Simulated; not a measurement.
**Structure optimisation: lanthanum, simple cubic**

These are results of DFT, PBE, plane waves (420 eV) with PAW, scalar-relativistic, not measurements.

k-point mesh 9×9×9, Fermi-Dirac smearing 0.1 eV, no spin polarisation. Cell and atoms relax.

Starting structure:

```yaml
crystal:
  lattice:
    - [3.4315615435, 0.0, 0.0]
    - [0.0, 3.4315615435, 0.0]
    - [0.0, 0.0, 3.4315615435]
  atoms:
    - { symbol: La, position: [0.0, 0.0, 0.0] }
hamiltonian:
  xc: pbe
  pseudopotentials:
    kind: paw
    paw:
      La: "pseudopotentials/La.paw"
basis:
  ecutwfc: 420
  fft_grid_basis: typed
kpoints:
  mp_grid: { grid: [9, 9, 9], shift: [0, 0, 0] }
magnetization:
  spin_polarized: false
scf:
  occupations: { method: fermi_dirac, width: 0.1 }
relax:
  max_steps: 60
  f_tol: 0.01
  cell: {}
```

**Question.** What cell does the relaxation end in?

**Answer.** Pm-3m with a = 3.327 Å; 36.82 Å³ per atom against 40.41 at the start (-8.9 %).

**Question.** How much energy does the relaxation gain?

**Answer.** 22.6 meV per atom.

Cost: the PBE relaxation behind this took 7.8 s of wall time on one thread (processor not recorded). The program was a development build.
